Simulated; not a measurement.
Level of theory: DFT PBE, scalar-relativistic, plane waves, PAW, and for the lanthanide a 4f-in-core norm-conserving potential. Settings: cutoff 690 eV, Γ-centred meshes spaced at most about 0.3 Å⁻¹, and about 0.25 Å⁻¹ or finer for metals (2π included), Gaussian smearing. No spin polarisation.

These are static total energies at zero pressure.

Question: Order these relaxed structures of TmZnS3 by energy, lowest first, with the energy over the lowest of them.
A.

Space group P6/mmm (No. 191). a = 5.371 Å, b = 5.371 Å, c = 6.079 Å, α = 90.00°, β = 90.00°, γ = 120.00°
| atom | site | symmetry | x | y | z |
| --- | --- | --- | --- | --- | --- |
| Tm | 1b | 6/mmm | 0.0000 | 0.0000 | 0.5000 |
| Zn | 1a | 6/mmm | 0.0000 | 0.0000 | 0.0000 |
| S | 3g | mmm | 0.5000 | 0.0000 | 0.5000 |

B.

Space group P4/mmm (No. 123). a = 5.203 Å, b = 5.203 Å, c = 5.252 Å, α = 90.00°, β = 90.00°, γ = 90.00°
```tsv
atom	site	symmetry	x	y	z
Tm	1c	4/mmm	0.5000	0.5000	0.0000
Zn	1a	4/mmm	0.0000	0.0000	0.0000
S	1d	4/mmm	0.5000	0.5000	0.5000
S	2f	mmm.	0.0000	0.5000	0.0000
```

C.

Space group Pm-3m (No. 221). a = 5.159 Å, b = 5.159 Å, c = 5.159 Å, α = 90.00°, β = 90.00°, γ = 90.00°
```tsv
atom	site	symmetry	x	y	z
Tm	1b	m-3m	0.5000	0.5000	0.5000
Zn	1a	m-3m	0.0000	0.0000	0.0000
S	3c	4/mm.m	0.5000	0.5000	0.0000
```

D.

Space group P4/mmm (No. 123). a = 3.665 Å, b = 3.665 Å, c = 7.935 Å, α = 90.00°, β = 90.00°, γ = 90.00°
| atom | site | symmetry | x | y | z |
| --- | --- | --- | --- | --- | --- |
| Tm | 1b | 4/mmm | 0.0000 | 0.0000 | 0.5000 |
| Zn | 1c | 4/mmm | 0.5000 | 0.5000 | 0.0000 |
| S | 2g | 4mm | 0.0000 | 0.0000 | 0.1622 |
| S | 1d | 4/mmm | 0.5000 | 0.5000 | 0.5000 |

E.

Space group Pm-3m (No. 221). a = 4.638 Å, b = 4.638 Å, c = 4.638 Å, α = 90.00°, β = 90.00°, γ = 90.00°
```json
{"atom": "Tm", "site": "1a", "symmetry": "m-3m", "x": "0.0000", "y": "0.0000", "z": "0.0000"}
{"atom": "Zn", "site": "1b", "symmetry": "m-3m", "x": "0.5000", "y": "0.5000", "z": "0.5000"}
{"atom": "S", "site": "3c", "symmetry": "4/mm.m", "x": "0.0000", "y": "0.5000", "z": "0.5000"}
```

Answer: B (0 meV/atom), D (50 meV/atom), E (198 meV/atom), A (444 meV/atom), C (478 meV/atom). Forms: B P4/mmm; D P4/mmm; E cubic perovskite type, Pm-3m; A P6/mmm; C cubic perovskite type, Pm-3m. Counting S atoms around Tm and Zn (those within 1.25 times the shortest such distance or 1.15 times the sum of covalent radii, 1.27 where that leaves under three; the shortest distance is added where it exceeds 1.18 times the sum of covalent radii): B has Tm 6, Zn 4; D has Tm 6, Zn 8 from 2.9 Å; E has Tm 12, Zn 6; A has Tm 6, Zn 12 from 4.1 Å; C has Tm 6, Zn 12 from 3.6 Å. All come from invented guesses.

In P4/mmm at 28.4 Å³/atom, P4/mmm at 21.3 Å³/atom, Pm-3m at 20.0 Å³/atom, P6/mmm, Pm-3m at 27.5 Å³/atom an odd number of valence electrons (the lanthanide is held trivalent, its 4f shell in the core) allows no gap without spin; another valence of the lanthanide, a larger cell or a magnetic state could open one. Cells relaxed within their symmetry can be saddle points. Some structure types and database cells were kept out of the candidates from the start, so a known form may be missing.

The lanthanide is trivalent by construction, without f bands, f moments or other valences.
